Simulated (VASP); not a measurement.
# Ti (Pm-3m) in VASP: electric field gradients with PBE

Aim: the electric field gradients of Ti with PBE.

Everything below comes from runs of VASP 6.6.1. Logs are shortened: lines on timing, memory, paths and dates and some standing lists are left out, and cuts for length are marked.

**1. The structure**

Symmetry: Pm-3m, No. 221, cubic system. The conventional cell has a = 2.640 Å, b = 2.640 Å, c = 2.640 Å, α = 90.00°, β = 90.00°, γ = 90.00°. Ti (site symmetry m-3m) is surrounded by 6 Ti at 2.64 Å.

This isn't the form of Ti at room conditions, which is hcp.

**2. Electric field gradients, PBE**

Input file INCAR:

```
PREC     = Accurate       # precision mode
ENCUT    = 520            # plane-wave cutoff, eV
EDIFF    = 1E-8           # SCF threshold, eV
ISMEAR   = -1             # smearing method
SIGMA    = 0.05           # smearing width, eV
LREAL    = False          # projectors in reciprocal space
LASPH    = True           # aspherical terms in the spheres
NELM     = 80             # most SCF steps
ALGO     = Fast           # electronic algorithm
ISIF     = 2              # what is computed and relaxed
LWAVE    = False          # write WAVECAR
LCHARG   = False          # write CHGCAR
GGA      = PE             # functional
LEFG     = True         
NBANDS   = 12             # bands
```

Input file KPOINTS:

```
regular mesh
0
Gamma
  15 15 15
```

Input file POSCAR:

```
Ti
1.0
    2.6404604551      0.0000000000      0.0000000000
    0.0000000000      2.6404604551      0.0000000000
    0.0000000000      0.0000000000      2.6404604551
Ti
1
Direct
    0.0000000000      0.0000000000      0.0000000000
```

Potentials or basis: VASP PAW PBE potentials, release 64 (Ti_sv).

Launch:

```bash
cat potpaw_PBE.64/Ti_sv/POTCAR > POTCAR
mpirun -np 1 vasp_std > vasp.out
```

OUTCAR:

```text
PREC = Accurate
   ENCUT = 520
   EDIFF = 1E-8
   ISMEAR = -1
   LREAL = False
   LASPH = True
   NELM = 80
   ISIF = 2
   GGA = PE

 ion  position               nearest neighbor table
   1  0.000  0.000  0.000-

  LATTYP: Found a simple cubic cell.
 ALAT       =     2.6404604551

  Lattice vectors:

 A1 = (   2.6404604551,   0.0000000000,   0.0000000000)
 A2 = (   0.0000000000,   2.6404604551,   0.0000000000)
 A3 = (   0.0000000000,   0.0000000000,   2.6404604551)

Analysis of symmetry for initial positions (statically):
=====================================================================
 Subroutine PRICEL returns:
 Original cell was already a primitive cell.

 Routine SETGRP: Setting up the symmetry group for a
 simple cubic supercell.

 Subroutine GETGRP returns: Found 48 space group operations
 (whereof 48 operations were pure point group operations)
 out of a pool of 48 trial point group operations.

The static configuration has the point symmetry O_h .

Analysis of symmetry for dynamics (positions and initial velocities):
=====================================================================
 Subroutine PRICEL returns:
 Original cell was already a primitive cell.

 Routine SETGRP: Setting up the symmetry group for a
 simple cubic supercell.

 Subroutine GETGRP returns: Found 48 space group operations
 (whereof 48 operations were pure point group operations)
 out of a pool of 48 trial point group operations.

The dynamic configuration has the point symmetry O_h .

 Subroutine INISYM returns: Found 48 space group operations
 (whereof 48 operations are pure point group operations),
 and found     1 'primitive' translations

----------------------------------------------------------------------------------------

                                     Primitive cell

  volume of cell :      18.4094

  direct lattice vectors                    reciprocal lattice vectors
     2.640460455  0.000000000  0.000000000     0.378721824  0.000000000  0.000000000
     0.000000000  2.640460455  0.000000000     0.000000000  0.378721824  0.000000000
     0.000000000  0.000000000  2.640460455     0.000000000  0.000000000  0.378721824

  length of vectors
     2.640460455  2.640460455  2.640460455     0.378721824  0.378721824  0.378721824

  position of ions in fractional coordinates (direct lattice)
     0.000000000  0.000000000  0.000000000

  ion indices of the primitive-cell ions
   primitive index   ion index
                 1           1

----------------------------------------------------------------------------------------

 KPOINTS: regular mesh

Automatic generation of k-mesh.
 Grid dimensions read from file:
 generate k-points for:   15   15   15

 Generating k-lattice:

  Cartesian coordinates                     Fractional coordinates (reciprocal lattice)
     0.025248122  0.000000000  0.000000000     0.066666667  0.000000000  0.000000000
     0.000000000  0.025248122  0.000000000     0.000000000  0.066666667  0.000000000
     0.000000000  0.000000000  0.025248122     0.000000000  0.000000000  0.066666667

  Length of vectors
     0.025248122  0.025248122  0.025248122

  Shift w.r.t. Gamma in fractional coordinates (k-lattice)
     0.000000000  0.000000000  0.000000000

 Subroutine IBZKPT returns following result:
 ===========================================

 Found    120 irreducible k-points:

 Following reciprocal coordinates:
            Coordinates               Weight
  0.000000  0.000000  0.000000      1.000000
  0.066667  0.000000  0.000000      6.000000
  0.133333  0.000000  0.000000      6.000000
  0.200000  0.000000  0.000000      6.000000
  0.266667  0.000000  0.000000      6.000000
  0.333333  0.000000  0.000000      6.000000
[... 16 lines left out ...]
  0.266667  0.200000  0.000000     24.000000
  0.333333  0.200000  0.000000     24.000000
 [... further k-points ...]
   k-points           NKPTS =    120   k-points in BZ     NKDIM =    120   number of bands    NBANDS=     12
   number of dos      NEDOS =    301   number of ions     NIONS =      1
   total plane-waves  NPLWV =   8000
   dimension x,y,z NGX =    20 NGY =   20 NGZ =   20
   dimension x,y,z NGXF=    40 NGYF=   40 NGZF=   40
   ions per type =               1
   NGX,Y,Z   is equivalent  to a cutoff of  12.59, 12.59, 12.59 a.u.
   NGXF,Y,Z  is equivalent  to a cutoff of  25.18, 25.18, 25.18 a.u.
 SYSTEM =  unknown system
   PREC   = accura    normal or accurate (medium, high low for compatibility)
   ISTART =      0    job   : 0-new  1-cont  2-samecut
   ICHARG =      2    charge: 1-file 2-atom 10-const
   ISPIN  =      1    spin polarized calculation?
   LNONCOLLINEAR =      F non collinear calculations
   LSORBIT =      F    spin-orbit coupling
   LASPH  =      T    aspherical Exc in radial PAW
   ENCUT  =  520.0 eV  38.22 Ry    6.18 a.u.   4.91  4.91  4.91*2*pi/ulx,y,z
   NELM   =     80;   NELMIN=  2; NELMDL= -5     # of ELM steps
   EDIFF  = 0.1E-07   stopping-criterion for ELM
   LREAL  =      F    real-space projection
   EDIFFG = 0.1E-06   stopping-criterion for IOM
   NSW    =      0    number of steps for IOM
   IBRION =     -1    ionic relax: 0-MD 1-quasi-New 2-CG
   NFREE  =      0    steps in history (QN), initial steepest desc. (CG)
   ISIF   =      2    stress and relaxation
   ISYM   =      2    0-nonsym 1-usesym 2-fastsym
   POTIM  = 0.5000    time-step for ionic-motion
   TEBEG  =    0.0;   TEEND  =   0.0 temperature during run
   PSTRESS=    0.0 pullay stress
   NELECT =      12.0000    total number of electrons
   NUPDOWN=      -1.0000    fix difference up-down
   EMIN   =  10.00;   EMAX   =-10.00  energy-range for DOS
   EFERMI =   0.00;   METHOD = LEGACY
   ISMEAR =    -1;   SIGMA  =   0.05  broadening in eV -4-tet -1-fermi 0-gaus
   EFERMI_NEDOS =   21; number of points for ismear=-14 and -15
   IALGO  =     68    algorithm
   IMIX   =      4    mixing-type and parameters
     AMIX     =   0.40;   BMIX     =  1.00
     AMIX_MAG =   1.60;   BMIX_MAG =  1.00
  volume/ion in A,a.u.               =      18.41       124.23
  Fermi-wavevector in a.u.,A,eV,Ry     =   1.419457  2.682385 27.413810  2.014858
  Thomas-Fermi vector in A             =   2.540476
   LORBIT       =      0    0 simple, 1 ext, 2 COOP (PROOUT), +10 PAW based schemes
   GGA     = PE    functional components
   LHFCALC =     F    Hartree Fock is set to
   AEXX    =    0.0000 exact exchange contribution
   IVDW    =     0    specifies the selected vdW correction
   LEPSILON=     F    determine dielectric tensor
   LRPA    =     F    only Hartree local field effects (RPA)
 non-spin polarized calculation
 RMM-DIIS sequential band-by-band and
  energy-cutoff  :      520.00
  volume of cell :       18.41
 maximum number of plane-waves:       509
 NGX is ok and might be reduce to    20
   NGX =  9   NGY =  9   NGZ =  9

 number of electron      11.9999993 magnetization

 Free energy of the ion-electron system (eV)
  ---------------------------------------------------
  ext. energy  EPLUGINS =         0.00000000
  ---------------------------------------------------
  free energy    TOTEN  =        -7.00787456 eV

  energy without entropy =       -6.98694047  energy(sigma->0) =       -6.99740752

 E-fermi :   7.5160     XC(G=0): -11.1195

 val. band max:        7.5139598748   @ k =   0.3333   0.0000   0.0000
 cond. band min:       7.5183416618   @ k =   0.3333   0.0667   0.0000
 fundamental gap:      0.0043817869
 Fermi energy:         7.5159541720

 k-point     1 :       0.0000    0.0000    0.0000
  band No.  band energies     occupation
      1     -49.0356      2.00000
      2     -24.8243      2.00000
      3     -24.8243      2.00000
      4     -24.8243      2.00000
      5       1.8245      2.00000
      6       6.2529      2.00000
      7       6.2529      2.00000
      8      11.4367      0.00000
      9      11.4367      0.00000
     10      11.4367      0.00000
     11      23.2093      0.00000
     12      23.2093      0.00000

 k-point     2 :       0.0667    0.0000    0.0000
  band No.  band energies     occupation
      1     -49.0303      2.00000
      2     -24.8631      2.00000
      3     -24.8210      2.00000
      4     -24.8210      2.00000
      5       1.9398      2.00000
      6       6.2811      2.00000
      7       6.3353      2.00000
      8      11.3396      0.00000
      9      11.3396      0.00000
     10      11.4438      0.00000
     11      22.2958      0.00000
     12      23.3949      0.00000

 k-point     3 :       0.1333    0.0000    0.0000
  band No.  band energies     occupation
      1     -49.0153      2.00000
      2     -24.9719      2.00000
      3     -24.8117      2.00000
      4     -24.8117      2.00000
      5       2.2748      2.00000
      6       6.3620      2.00000
      7       6.5690      2.00000
      8      11.0765      0.00000
      9      11.0765      0.00000
     10      11.4641      0.00000
     11      20.5588      0.00000
     12      23.9247      0.00000
[... 286 lines left out ...]
 k-point    23 :       0.2667    0.2000    0.0000
  band No.  band energies     occupation
      1     -48.9262      2.00000
      2     -25.2726      2.00000
      3     -25.0763      2.00000
      4     -24.7566      2.00000
      5       4.2583      2.00000
      6       6.9714      1.99996
      7       7.8349      0.00339
      8       9.6983      0.00000
      9      10.4233      0.00000
     10      10.8936      0.00000
     11      17.9470      0.00000
     12      20.7065      0.00000

 k-point    24 :       0.3333    0.2000    0.0000
  band No.  band energies     occupation
      1     -48.9019      2.00000
      2     -25.4361      2.00000
      3     -25.0579      2.00000
      4     -24.7418      2.00000
      5       4.8881      2.00000
      6       7.0130      1.99991
      7       7.9880      0.00016
      8       9.8185      0.00000
      9      10.1083      0.00000
     10      10.9357      0.00000
     11      16.5318      0.00000
     12      21.3954      0.00000

 [... further k-points ...]
[... 5 lines left out ...]
  --------------------------------------------------------------------------------------
  -------------------------------------------------------------------------------------
  Total       -0.0118837     -0.0118837     -0.0118837     -0.0000000     -0.0000000      0.0000000
  in kB       -1.0342485     -1.0342485     -1.0342485     -0.0000000     -0.0000000      0.0000000
  external PRESSURE =      -1.0342485 kB  Pullay stress =       0.0000000 kB

 VOLUME and BASIS-vectors are now :
 -----------------------------------------------------------------------------
  energy-cutoff  :      520.00
  volume of cell :       18.41
      direct lattice vectors                 reciprocal lattice vectors
     2.640460455  0.000000000  0.000000000     0.378721824  0.000000000  0.000000000
     0.000000000  2.640460455  0.000000000     0.000000000  0.378721824  0.000000000
     0.000000000  0.000000000  2.640460455     0.000000000  0.000000000  0.378721824

 POSITION                                       TOTAL-FORCE (eV/Angst)
 -----------------------------------------------------------------------------------
      0.00000      0.00000      0.00000         0.000000      0.000000      0.000000
 -----------------------------------------------------------------------------------
    total drift:                                0.000000      0.000000      0.000000

  FREE ENERGIE OF THE ION-ELECTRON SYSTEM (eV)
  ---------------------------------------------------
  free  energy   TOTEN  =        -7.0078745631 eV

  energy  without entropy=       -6.9869404728  energy(sigma->0) =       -6.99740752

 Electric field gradients (V/A^2)
---------------------------------------------------------------------
 ion       V_xx      V_yy      V_zz      V_xy      V_xz      V_yz
---------------------------------------------------------------------
   1      -0.000     0.000     0.000     0.000     0.000     0.000
---------------------------------------------------------------------

 Electric field gradients after diagonalization (V/A^2)
 (convention: |V_zz| > |V_xx| > |V_yy|)
----------------------------------------------------------------------
 ion       V_xx      V_yy      V_zz     asymmetry (V_yy - V_xx)/ V_zz
----------------------------------------------------------------------
   1       0.000    -0.000     0.000      -0.068
----------------------------------------------------------------------

           NMR quadrupolar parameters

 Cq : quadrupolar parameter    Cq=e*Q*V_zz/h
 eta: asymmetry parameters     (V_yy - V_xx)/ V_zz
 Q  : nuclear electric quadrupole moment in mb (millibarn)
----------------------------------------------------------------------
 ion       Cq(MHz)       eta       Q (mb)
----------------------------------------------------------------------
   1       0.000      -0.068       1.000
----------------------------------------------------------------------
```

Run time: 36 s. Hardware: 1 thread of Intel Xeon Platinum 8488C (Sapphire Rapids), shared host; peak memory 0.13 GiB.

Results:

```
Free energy            : -7.0079 eV
Pressure               : -0.1 GPa
Band gap on the k mesh : none (metal or under the smearing width)
```

Electric field gradients, principal values (V/Å²):
```
atom    Vxx    Vyy    Vzz
1 Ti  0.000  0.000  0.000
```
